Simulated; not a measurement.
# The perfect (9,0) C nanotube

What gap, if any, does the (9,0) C nanotube have, and how does it change with the functional and under strain?

Main program and level: unnamed code; DFT PBE, plane waves, PAW; relaxation of a wire's period, in the first sound run; inputs show where later runs differ.

**1. Starting point**

The cell holds 36 atoms: 36 C. Cell: a = 13.846 Å, b = 13.739 Å, c = 4.260 Å, α = 90.0°, β = 90.0°, γ = 90.0°. Vacuum lies along a and b. The structure's axis is c.

**2. Relaxing the period**

Band widths follow the bond lengths, so the wire is relaxed first. The atoms and the third cell vector are free; the box across stays fixed as vacuum. A Fermi-Dirac smearing is set since the result may be a metal. The pressure printed is a third of the stress's trace over the whole box, vacuum included; only the stress along the axis is relaxed.

Contents of input.yaml:

```yaml
crystal:
  lattice:
    - [13.846, 0.0, 0.0]
    - [0.0, 13.739, 0.0]
    - [0.0, 0.0, 4.26]
  atoms:
    - { symbol: C, position: [0.260902961, 0.587699512, 0.0] }
    - { symbol: C, position: [0.260902961, 0.412296046, 0.0] }
    - { symbol: C, position: [0.37277884, 0.722066362, 0.0] }
    - { symbol: C, position: [0.37277884, 0.277929196, 0.0] }
    - { symbol: C, position: [0.544182632, 0.752524854, 0.0] }
    - { symbol: C, position: [0.544182632, 0.247470704, 0.0] }
    - { symbol: C, position: [0.694912597, 0.664823121, 0.0] }
    - { symbol: C, position: [0.694912597, 0.335172437, 0.0] }
    - { symbol: C, position: [0.754440509, 0.499997779, 0.0] }
    - { symbol: C, position: [0.260902961, 0.587699512, 0.333333333] }
    - { symbol: C, position: [0.260902961, 0.412296046, 0.333333333] }
    - { symbol: C, position: [0.37277884, 0.722066362, 0.333333333] }
    - { symbol: C, position: [0.37277884, 0.277929196, 0.333333333] }
    - { symbol: C, position: [0.544182632, 0.752524854, 0.333333333] }
    - { symbol: C, position: [0.544182632, 0.247470704, 0.333333333] }
    - { symbol: C, position: [0.694912597, 0.664823121, 0.333333333] }
    - { symbol: C, position: [0.694912597, 0.335172437, 0.333333333] }
    - { symbol: C, position: [0.754440509, 0.499997779, 0.333333333] }
    - { symbol: C, position: [0.245558284, 0.499997779, 0.5] }
    - { symbol: C, position: [0.305086196, 0.664823121, 0.5] }
    - { symbol: C, position: [0.305086196, 0.335172437, 0.5] }
    - { symbol: C, position: [0.455816161, 0.752524854, 0.5] }
    - { symbol: C, position: [0.455816161, 0.247470704, 0.5] }
    - { symbol: C, position: [0.627219953, 0.722066362, 0.5] }
    - { symbol: C, position: [0.627219953, 0.277929196, 0.5] }
    - { symbol: C, position: [0.739095832, 0.587699512, 0.5] }
    - { symbol: C, position: [0.739095832, 0.412296046, 0.5] }
    - { symbol: C, position: [0.245558284, 0.499997779, 0.833333333] }
    - { symbol: C, position: [0.305086196, 0.664823121, 0.833333333] }
    - { symbol: C, position: [0.305086196, 0.335172437, 0.833333333] }
    - { symbol: C, position: [0.455816161, 0.752524854, 0.833333333] }
    - { symbol: C, position: [0.455816161, 0.247470704, 0.833333333] }
    - { symbol: C, position: [0.627219953, 0.722066362, 0.833333333] }
    - { symbol: C, position: [0.627219953, 0.277929196, 0.833333333] }
    - { symbol: C, position: [0.739095832, 0.587699512, 0.833333333] }
    - { symbol: C, position: [0.739095832, 0.412296046, 0.833333333] }
kpoints:
  mp_grid: { grid: [1, 1, 19] }
scf:
  occupations: { method: fermi_dirac, width: 0.05 }
hamiltonian:
  xc: pbe
relax:
  cell: { fix: [a, b, alpha, beta, gamma] }
  max_steps: 60
```

Launch:

```bash
$ dft run input.yaml --threads 4 --pin off --max-ram 16384MiB --backend cpu --events-out ev --progress --plain --runs-dir out
```

Numbers of over 12 decimals in the logs are rounded to 6 here.

The program printed:

```text
Engine: dft, aarch64-unknown-linux-gnu
Pseudopotentials: kind: paw
Pseudopotential: C, paw, valence charge 4, recommended cutoff 420 eV (normal), C.paw
Functional definition: PBE
  parameter kappa = 0.804
  parameter beta = 0.066725
  exchange = pbe_x(kappa = kappa, mu = beta*pi^2/3)
  correlation = pbe_c(beta = beta)
Crystal: 36 atoms, lattice volume = 810.381 Å³
Basis set: ecut = 420 eV, 15797 PW (Γ), exchange–correlation on 192×192×60 points (8 copies of the dense FFT grid, shifted against one another)
Bands: 108, of which v1, the nominal top of the filled ones, is band 72 counted from 1 (71 counted from 0)
Symmetry: 8 space group operations
Space group: Pmma (ITA 51), of the structure as read, at distance tolerance 9.3e-5 Å
k-points: 10 of 19
Non-local potential: C, projectors of the file, l = 0: 2, l = 1: 2, l = 2: 1
PAW form: soft (Blöchl's): semilocal exchange-correlation on the pseudo side does not see the compensation charge
PAW one-centre angular grid: C, 110 points (default); XC on 64 Gauss nodes
Initial density: superposition of atomic densities (neutral atoms: chi_scale 0, normalization atom), corrected by the library's trained network
Initial wavefunctions: pseudopotential atomic-orbital guess
Functional: x = pbe(κ = 0.804, μ = 0.219515), c = pbe(β = 0.066725)
SCF iter   1: F=—  HF=-9027.955872 eV  |F-HF|=—  |Δ(HF+E_count)|=         —  Δρ=2.79e-3  dr2=5.04e-2  ethr=1.77e-3  ⟨swp⟩=12.9  Hψ=7457  notcnv=0  defer=137
preconditioner: auto → LDOS  [metal: Δε(μ)=0.089 eV  Ē_g=14.337 eV  σ=0.050 eV  W_gap=0.42  n_scr=126 (ndim 8)  ℏωp=15.7 eV  f_vac=0.579  D(μ)=1.73/eV (n_scr^D=4)  β→1.0]
SCF iter   2: F=—  HF=-9028.001858 eV  |F-HF|=—  |Δ(HF+E_count)|=   4.60e-2  Δρ=1.08e-3  dr2=4.78e-2  ethr=3.50e-5  ⟨swp⟩=3.9  Hψ=2614  notcnv=0  defer=265
SCF iter   3: F=—  HF=-9027.988623 eV  |F-HF|=—  |Δ(HF+E_count)|=   1.32e-2  Δρ=4.90e-4  dr2=6.23e-3  ethr=3.32e-5  ⟨swp⟩=2.3  Hψ=1447  notcnv=0  defer=265
SCF iter   4: F=—  HF=-9027.988231 eV  |F-HF|=—  |Δ(HF+E_count)|=   3.91e-4  Δρ=1.05e-4  dr2=2.62e-4  ethr=4.33e-6  ⟨swp⟩=2.3  Hψ=1336  notcnv=0  defer=265
SCF iter   5: F=—  HF=-9027.988226 eV  |F-HF|=—  |Δ(HF+E_count)|=   4.92e-6  Δρ=1.72e-5  dr2=6.39e-6  ethr=1.82e-7  ⟨swp⟩=2.0  Hψ=1527  notcnv=0  defer=265
SCF iter   6: F=—  HF=-9027.988378 eV  |F-HF|=—  |Δ(HF+E_count)|=   1.52e-4  Δρ=2.25e-6  dr2=9.53e-8  ethr=6.94e-11  ⟨swp⟩=4.0  Hψ=4590  notcnv=0
SCF iter   7: F=-9027.988378 eV  HF=-9027.988378 eV  |F-HF|=2.22e-9  |Δ(HF+E_count)|=   1.20e-8  Δρ=6.02e-7  dr2=3.66e-9  ethr=6.62e-11  ⟨swp⟩=3.0  Hψ=3196  notcnv=0
SCF 1 converged in 7 iterations: F = -9027.988378 eV  dr2 = 3.66e-9
  greatest PAW one-centre occupation: 0.675 electrons in one spin orbital (limit 2), on the C atom at site 29 (counted from 0), in its partial waves of l = 0
relax step   1: F+E_penalty+E_count = -9027.98837818 eV  Δ(F+E_penalty+E_count) = +0.000e0 eV  max|allowed force component| = 2.558e-1 eV/Å  Δτ_max = 0.0000 Å  P = +2.563 GPa  Ω = 810.381 Å³  fix = [a, b, alpha, beta, gamma]  reactions: a +2.813, b +2.811 GPa  (7 SCF iters, dr2 threshold 1.00e-7 eV, accepted)
Crystal: 36 atoms, lattice volume = 811.692 Å³
Basis set: ecut = 420 eV, 15833 PW (Γ), exchange–correlation on 192×192×60 points (8 copies of the dense FFT grid, shifted against one another)
Initial density: handed on by an earlier stage of this run
Initial wavefunctions: those handed on with the density
iter 1 solved again at ethr=2.98e-4 eV; its pass at ethr=3.10e-3 eV (dr2=4.29e-1 eV) is discarded
SCF iter   1: F=—  HF=-9028.291116 eV  |F-HF|=—  |Δ(HF+E_count)|=         —  Δρ=7.67e-3  dr2=4.19e-1  ethr=2.98e-4  ⟨swp⟩=6.5  Hψ=4711  notcnv=0  defer=1
preconditioner: auto → LDOS  [metal: Δε(μ)=0.006 eV  Ē_g=14.119 eV  σ=0.050 eV  W_gap=0.03  n_scr=126 (ndim 8)  ℏωp=15.6 eV  f_vac=0.576  D(μ)=2.11/eV (n_scr^D=8)  β→1.0]
SCF iter   2: F=—  HF=-9028.350733 eV  |F-HF|=—  |Δ(HF+E_count)|=   5.96e-2  Δρ=4.75e-3  dr2=6.25e-1  ethr=2.91e-4  ⟨swp⟩=6.5  Hψ=3263  notcnv=0  defer=22
SCF iter   3: F=—  HF=-9028.167842 eV  |F-HF|=—  |Δ(HF+E_count)|=   1.83e-1  Δρ=6.73e-4  dr2=3.68e-3  ethr=2.91e-4  ⟨swp⟩=3.1  Hψ=1895  notcnv=0  defer=221
SCF iter   4: F=—  HF=-9028.166919 eV  |F-HF|=—  |Δ(HF+E_count)|=   9.23e-4  Δρ=1.00e-4  dr2=2.05e-5  ethr=2.56e-6  ⟨swp⟩=2.0  Hψ=1541  notcnv=0  defer=225
SCF iter   5: F=—  HF=-9028.167008 eV  |F-HF|=—  |Δ(HF+E_count)|=   8.86e-5  Δρ=7.76e-6  dr2=1.14e-6  ethr=2.50e-9  ⟨swp⟩=5.0  Hψ=3833  notcnv=0
SCF iter   6: F=-9028.167007 eV  HF=-9028.167007 eV  |F-HF|=3.44e-8  |Δ(HF+E_count)|=   1.35e-7  Δρ=1.93e-6  dr2=4.69e-8  ethr=7.93e-10  ⟨swp⟩=2.0  Hψ=3156  notcnv=0
SCF 2 converged in 6 iterations: F = -9028.167007 eV  dr2 = 4.69e-8
  greatest PAW one-centre occupation: 0.672 electrons in one spin orbital (limit 2), on the C atom at site 28 (counted from 0), in its partial waves of l = 0
relax step   2: F+E_penalty+E_count = -9028.16700733 eV  Δ(F+E_penalty+E_count) = -1.786e-1 eV  max|allowed force component| = 2.206e-1 eV/Å  Δτ_max = 0.0319 Å  P = +0.819 GPa  Ω = 811.692 Å³  energy of the carried Pulay correction = -1.764e-3 eV  fix = [a, b, alpha, beta, gamma]  reactions: a +0.941, b +0.939 GPa  (6 SCF iters, dr2 threshold 3.60e-6 eV, accepted)
Crystal: 36 atoms, lattice volume = 812.410 Å³
Basis set: ecut = 420 eV, 15857 PW (Γ), exchange–correlation on 192×192×60 points (8 copies of the dense FFT grid, shifted against one another)
iter 1 solved again at ethr=6.24e-5 eV; its pass at ethr=3.10e-3 eV (dr2=8.99e-2 eV) is discarded
SCF iter   1: F=—  HF=-9028.224152 eV  |F-HF|=—  |Δ(HF+E_count)|=         —  Δρ=3.66e-3  dr2=9.58e-2  ethr=6.24e-5  ⟨swp⟩=4.8  Hψ=4327  notcnv=0
preconditioner: auto → LDOS  [metal: Δε(μ)=0.072 eV  Ē_g=14.110 eV  σ=0.050 eV  W_gap=0.35  n_scr=126 (ndim 8)  ℏωp=15.6 eV  f_vac=0.575  D(μ)=1.84/eV (n_scr^D=4)  β→1.0]
SCF iter   2: F=—  HF=-9028.240109 eV  |F-HF|=—  |Δ(HF+E_count)|=   1.60e-2  Δρ=2.32e-3  dr2=1.53e-1  ethr=6.24e-5  ⟨swp⟩=5.8  Hψ=3069  notcnv=0
SCF iter   3: F=—  HF=-9028.195243 eV  |F-HF|=—  |Δ(HF+E_count)|=   4.49e-2  Δρ=3.04e-4  dr2=5.84e-4  ethr=6.24e-5  ⟨swp⟩=3.1  Hψ=1977  notcnv=0  defer=32
SCF iter   4: F=—  HF=-9028.195188 eV  |F-HF|=—  |Δ(HF+E_count)|=   5.46e-5  Δρ=5.14e-5  dr2=5.19e-6  ethr=4.06e-7  ⟨swp⟩=2.0  Hψ=1795  notcnv=0  defer=32
SCF iter   5: F=-9028.195193 eV  HF=-9028.195193 eV  |F-HF|=2.51e-8  |Δ(HF+E_count)|=   4.55e-6  Δρ=4.45e-6  dr2=1.33e-7  ethr=2.11e-9  ⟨swp⟩=4.1  Hψ=3285  notcnv=0
SCF 3 converged in 5 iterations: F = -9028.195193 eV  dr2 = 1.33e-7
[...]
eigensolver tolerance schedule: the retry pair's looser diagonalisation over-reported the residual by 4891.12 of it (diagonalisation noise at 2.04 of the residual, at the tolerance the schedule requests for it); recorded, not acted on — ethr = c·dr2/N_el stays at c = 1.0e-1
preconditioner: auto → LDOS  [metal: Δε(μ)=0.102 eV  Ē_g=14.144 eV  σ=0.050 eV  W_gap=0.47  n_scr=126 (ndim 8)  ℏωp=15.6 eV  f_vac=0.574  D(μ)=1.62/eV (n_scr^D=4)  β→1.0]
SCF iter   2: F=—  HF=-9028.199878 eV  |F-HF|=—  |Δ(HF+E_count)|=   1.12e-4  Δρ=1.95e-6  dr2=1.45e-8  ethr=8.69e-11  ⟨swp⟩=3.7  Hψ=2843  notcnv=0  defer=7
SCF iter   3: F=—  HF=-9028.199878 eV  |F-HF|=—  |Δ(HF+E_count)|=   5.39e-9  Δρ=4.94e-7  dr2=2.79e-9  ethr=1.01e-11  ⟨swp⟩=2.0  Hψ=1447  notcnv=0  defer=7
SCF iter   4: F=—  HF=-9028.199878 eV  |F-HF|=—  |Δ(HF+E_count)|=   4.51e-9  Δρ=1.47e-7  dr2=5.07e-10  ethr=1.94e-12  ⟨swp⟩=2.0  Hψ=1444  notcnv=0  defer=7
SCF iter   5: F=-9028.199878 eV  HF=-9028.199878 eV  |F-HF|=9.64e-11  |Δ(HF+E_count)|=  6.91e-11  Δρ=5.82e-8  dr2=7.31e-11  ethr=1.00e-12  ⟨swp⟩=4.0  Hψ=3073  notcnv=0
SCF 5 converged in 5 iterations: F = -9028.199878 eV  dr2 = 7.31e-11
relax step   5: F+E_penalty+E_count = -9028.19987772 eV  Δ(F+E_penalty+E_count) = -2.396e-3 eV  max|allowed force component| = 7.462e-3 eV/Å  Δτ_max = 0.0000 Å  P = -0.010 GPa  Ω = 812.244 Å³  fix = [a, b, alpha, beta, gamma]  reactions: a -0.008, b -0.012 GPa  stress off target by 9.34e-3 GPa on what of the cell is left free  SCF on the basis re-selected at this cell (its energy is not comparable with the rows above)  (5 SCF iters)
basis re-selected at this cell: Δ(F+E_penalty+E_count) = -2.396e-3 eV, ΔP = +0.006 GPa vs the last step (what re-selecting the basis moved, of the pressure what is left beyond the Pulay correction that the steps carried, after the strain that the cell walked since its last selection, with what the two solves' SCF thresholds leave and, on support functions, any second-order correction that the steps lacked; it is no m [...]
SCF converged after 5 iterations
Free energy (F): -9028.199878 eV
Harris-Foulkes:  -9028.199878 eV  (|F-HF|=9.64e-11)
Internal energy: -9028.187668 eV  (E = F + TS)
E sigma→0 (E₀):  -9028.193773 eV
Entropy (-TS):   -0.012209 eV (-0.339 meV/atom)
Fermi energy:    0.219424 eV
--- Per-component energies (eV) ---
  E_band       = -1300.930168
  E_kinetic    = 3265.240221
  E_local      = -28673.157745  (includes V_loc(G=0)·N_el)
  E_nonlocal   = 981.157523
  E_hartree    = 12752.047357
  E_xc         = -1724.326551
  E_vxc        = -2134.498669  (∫ρ·V_xc dr)
  E_paw        = -3575.447509  (= ΣΔE_a)
  E_vpaw       = -243.766852  (= ΣTr[D̂ρ^β])
  E_aug_tail   = 0.000275  (compensation charges beyond the density's cutoff)
  E_ewald      = 7946.298759
  E_smearing   = -0.012209  (= −TS)
  E_closure    = -0.000000  (closes the sum)
  Σ components = -9028.199878   (vs F -9028.199878, Δ=0.00e0)
--- Forces (eV/Å), atoms counted from 1 ---
  atom   1  C      0.00060252    -0.00016312    -0.00710105
  atom   2  C      0.00060252     0.00016312    -0.00710105
  atom   3  C      0.00038723    -0.00059649    -0.00728397
  atom   4  C      0.00038723     0.00059649    -0.00728397
  atom   5  C      0.00000657    -0.00067068    -0.00721303
  atom   6  C      0.00000657     0.00067068    -0.00721303
  atom   7  C     -0.00054445    -0.00032015    -0.00727073
  atom   8  C     -0.00054445     0.00032015    -0.00727073
  atom   9  C     -0.00063419     0.00000000    -0.00746247
  atom  10  C      0.00060252    -0.00016312     0.00710105
  atom  11  C      0.00060252     0.00016312     0.00710105
  atom  12  C      0.00038723    -0.00059649     0.00728397
  atom  13  C      0.00038723     0.00059649     0.00728397
  atom  14  C      0.00000657    -0.00067068     0.00721303
  atom  15  C      0.00000657     0.00067068     0.00721303
  atom  16  C     -0.00054445    -0.00032015     0.00727073
  atom  17  C     -0.00054445     0.00032015     0.00727073
  atom  18  C     -0.00063419     0.00000000     0.00746247
  atom  19  C      0.00063419     0.00000000    -0.00746247
  atom  20  C      0.00054445    -0.00032015    -0.00727073
  atom  21  C      0.00054445     0.00032015    -0.00727073
  atom  22  C     -0.00000657    -0.00067068    -0.00721303
  atom  23  C     -0.00000657     0.00067068    -0.00721303
  atom  24  C     -0.00038723    -0.00059649    -0.00728397
  atom  25  C     -0.00038723     0.00059649    -0.00728397
  atom  26  C     -0.00060252    -0.00016312    -0.00710105
  atom  27  C     -0.00060252     0.00016312    -0.00710105
  atom  28  C      0.00063419     0.00000000     0.00746247
  atom  29  C      0.00054445    -0.00032015     0.00727073
  atom  30  C      0.00054445     0.00032015     0.00727073
  atom  31  C     -0.00000657    -0.00067068     0.00721303
  atom  32  C     -0.00000657     0.00067068     0.00721303
  atom  33  C     -0.00038723    -0.00059649     0.00728397
  atom  34  C     -0.00038723     0.00059649     0.00728397
  atom  35  C     -0.00060252    -0.00016312     0.00710105
  atom  36  C     -0.00060252     0.00016312     0.00710105
  max |Σ_I F_I| component: 1.21e-17 eV/Å
--- Stress (GPa, compression-positive) ---
       -0.007510       0.000000       0.000000
        0.000000      -0.011853       0.000000
        0.000000       0.000000      -0.009338
  P = ⅓ Tr σ = -0.0096 GPa (-0.096 kbar)
--- Relaxed structure (4 steps of the walk, 4 accepted, 1 SCFs on fresh bases) ---
  F+E_penalty+E_count = -9028.19987772 eV   max|allowed force component| = 7.462e-3 eV/Å   (the final SCF, on the basis selected at the relaxed cell)
  cell:  # Å, volume = 812.2443 Å³
    - [13.846, 0.0, 0.0]
    - [0.0, 13.739, 0.0]
    - [0.0, 0.0, 4.269797]
  atoms:
    - { symbol: C, position: [0.257645, 0.588898, 0.000475171] }
    - { symbol: C, position: [0.257645, 0.411098, 0.000475171] }
    - { symbol: C, position: [0.371040, 0.725107, 0.0004827] }
    - { symbol: C, position: [0.371040, 0.274889, 0.0004827] }
    - { symbol: C, position: [0.544785, 0.755978, 0.000474985] }
    - { symbol: C, position: [0.544785, 0.244017, 0.000474985] }
    - { symbol: C, position: [0.697569, 0.667072, 0.000475923] }
    - { symbol: C, position: [0.697569, 0.332923, 0.000475923] }
    - { symbol: C, position: [0.757912, 0.499997779, 0.000483588] }
    - { symbol: C, position: [0.257645, 0.588898, 0.332858] }
    - { symbol: C, position: [0.257645, 0.411098, 0.332858] }
    - { symbol: C, position: [0.371040, 0.725107, 0.332851] }
    - { symbol: C, position: [0.371040, 0.274889, 0.332851] }
    - { symbol: C, position: [0.544785, 0.755978, 0.332858] }
    - { symbol: C, position: [0.544785, 0.244017, 0.332858] }
    - { symbol: C, position: [0.697569, 0.667072, 0.332857] }
    - { symbol: C, position: [0.697569, 0.332923, 0.332857] }
    - { symbol: C, position: [0.757912, 0.499997779, 0.332850] }
    - { symbol: C, position: [0.242087, 0.499997779, 0.500484] }
    - { symbol: C, position: [0.302430, 0.667072, 0.500476] }
    - { symbol: C, position: [0.302430, 0.332923, 0.500476] }
    - { symbol: C, position: [0.455214, 0.755978, 0.500475] }
    - { symbol: C, position: [0.455214, 0.244017, 0.500475] }
    - { symbol: C, position: [0.628958, 0.725107, 0.500483] }
    - { symbol: C, position: [0.628958, 0.274889, 0.500483] }
    - { symbol: C, position: [0.742354, 0.588898, 0.500475] }
    - { symbol: C, position: [0.742354, 0.411098, 0.500475] }
    - { symbol: C, position: [0.242087, 0.499997779, 0.832850] }
    - { symbol: C, position: [0.302430, 0.667072, 0.832857] }
    - { symbol: C, position: [0.302430, 0.332923, 0.832857] }
    - { symbol: C, position: [0.455214, 0.755978, 0.832858] }
    - { symbol: C, position: [0.455214, 0.244017, 0.832858] }
    - { symbol: C, position: [0.628958, 0.725107, 0.832851] }
    - { symbol: C, position: [0.628958, 0.274889, 0.832851] }
    - { symbol: C, position: [0.742354, 0.588898, 0.832858] }
    - { symbol: C, position: [0.742354, 0.411098, 0.832858] }
```

Run time: 96 s. Hardware: 4 threads of Arm Neoverse V1, shared host; peak memory 2.5 GiB; 6.3 min of CPU time.

Step by step:

| step | energy less that of the first step (eV) | largest force component (eV/Å) | pressure (GPa) | volume (Å³) |
| --- | --- | --- | --- | --- |
| 1 | 0.0000 | 0.2558 | 2.56 | 810.38 |
| 2 | -0.1786 | 0.2206 | 0.82 | 811.69 |
| 3 | -0.2068 | 0.1022 | 0.00 | 812.41 |
| 4 | -0.2091 | 0.0073 | -0.02 | 812.24 |
| 5* | -0.2115 | 0.0075 | -0.01 | 812.24 |

Relaxation steps marked * repeat the geometry before them on a plane-wave basis chosen anew for their cell, so energy and pressure can jump there.

Forces are held to the 8 operations that the run works with; a distortion that breaks them can't arise in this run.

```
cell as run  before  after  change
      c (Å)   4.260  4.270  +0.2 %
```

The atoms that moved most (Å, along periodic axes as changes of fractional coordinates times the final cell, across vacuum about the mean position):

| atom | dx | dy | dz | length |
| --- | --- | --- | --- | --- |
| C24 | 0.024 | 0.042 | 0.002 | 0.048 |
| C33 | 0.024 | 0.042 | -0.002 | 0.048 |
| C3 | -0.024 | 0.042 | 0.002 | 0.048 |
| C12 | -0.024 | 0.042 | -0.002 | 0.048 |
| C25 | 0.024 | -0.042 | 0.002 | 0.048 |
| C34 | 0.024 | -0.042 | -0.002 | 0.048 |
| C4 | -0.024 | -0.042 | 0.002 | 0.048 |
| C13 | -0.024 | -0.042 | -0.002 | 0.048 |

This step gave:

- energy at zero smearing: -9028.1938 eV
- cell length along the wire: 4.270 Å

The cell's length comes to 4.270 Å with spin left out.

(Part 1 of 4 ends here.)

[Logs are printed without paths, hosts, clocks, repeated set-up lines and the standing remarks that a program may print on its own settings, such as how far it seeks lower states.]

[Hosts, paths, dates, database ids (printed as entryN), source tags and the programs' standing remarks are cut or masked in the printed files.]
